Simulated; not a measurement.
B4Sb3As as one 8-atom ordering on the zincblende lattice, 8 atoms and 72 valence electrons in a cell of about 136 Å³, was run 7 times in a plane-wave code, each time on 4 threads of Arm Neoverse V1, with other jobs on the host. The times are single readings and vary with the host's load.

| run | k mesh | irreducible k | cutoff (eV) | plane waves | bands | SCF iterations | wall time | peak host memory (GiB) |
| --- | --- | --- | --- | --- | --- | --- | --- | --- |
| relaxation, PBE | 8×8×8 | 65 | 420 | 2625 | 44 | 43 | ? | ? |
| relaxation, r2SCAN | 8×8×8 | 65 | 500 | 3487 | 44 | 34 | ? | ? |
| bands, PBE | 8×8×8 | 65 | 420 | 2607 | 42 | 8 | 22 s | 0.7 |
| single point, r2SCAN | 8×8×8 | 65 | 500 | 3487 | 42 | 8 | ? | ? |
| single point, HSE06 | 6×6×6 | 32 | 420 | 2607 | 42 | 22 | 10 min | 4.3 |
| single point, PBE+SOC | 8×8×8 | 65 | 420 | 2607 | 84 | 10 | 110 s | 2 |
| single point, PBE0 | 6×6×6 | 32 | 420 | 2607 | 42 | 20 | 11 min | 4.5 |

Question: Estimate the missing times and memories.

Answer:
```csv
run,wall time,peak host memory (GiB)
"relaxation, PBE",82 s,0.66
"single point, r2SCAN",29 s,0.86
"relaxation, r2SCAN",120 s,0.98
```

Only the levels marked +SOC include spin-orbit coupling.
